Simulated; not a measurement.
The elements of this relaxed trial crystal are hidden behind letters.

```
lattice vectors (Å)
   3.7803    0.0000    0.0000
   0.0000    3.7803    0.0000
   0.0000    0.0000    3.7803
fractional positions
X 0.5000 0.5000 0.5000
Z 0.0000 0.0000 0.0000
Q 0.5000 0.0000 0.0000
Q 0.0000 0.5000 0.0000
Q 0.0000 0.0000 0.5000
```

These are results of DFT PBE, scalar-relativistic, plane waves, PAW, not measurements. Cutoff 420 eV, Γ-centred 10×10×10 mesh (5-atom cell), Gaussian smearing of 0.10 eV, collinear spin.

* Space group: Pm-3m (No. 221)
* Conventional cell: a = 3.780 Å
* Volume per atom: 10.80 Å³
* Density: 4.31 g/cm³
* Energy over the elements: −2.34 eV/atom
* Gap on the 10×10×10 mesh of the 5-atom cell: 0 eV (a metal)
* Net moment per atom: 0.40 μB

Energies are uncorrected and count from the elements' standard states at the same level.

Question: X is an s-block element of period 4, Z is a d-block element of period 4 and Q is a p-block element of period 2. Which elements are they?

Answer: X = Ca, Z = Cr, Q = O, so the formula is CaCrO3, here in the cubic perovskite type. Density times volume gives a mean mass of 4.31 × 10.80/1.6605 = 28.0 u per atom, and this set has 28.0 u. Around Ca lie 12 O at 2.67 Å and 8 Cr at 3.27 Å; around Cr lie 6 O at 1.89 Å and 8 Ca at 3.27 Å; O has 2 Cr at 1.89 Å, 4 Ca at 2.67 Å and 8 O at 2.67 Å. Other sets within the hints have nearly the same mass, so mass alone doesn't settle it; this one was computed.

In such compounds of Cr a zero gap at this level may well be an artefact, since no Hubbard U is applied. Another magnetic order may lie lower. A structure relaxed within its symmetry needn't be a true minimum.

Wall-clock times with 5 atoms in the input, where recorded: PBE single point, 4 s; PBE cell relaxation (2 runs), 25 to 63 s each. They ran on one thread of AMD EPYC 7R43 (Zen 3). Launch command: `dft run input.yaml --threads 1 --pin off --max-ram 2048MiB --backend cpu --events-out ev --progress --plain --runs-dir out`. This isn't a like-for-like benchmark. The hosts were shared with other jobs. The program was a development build.
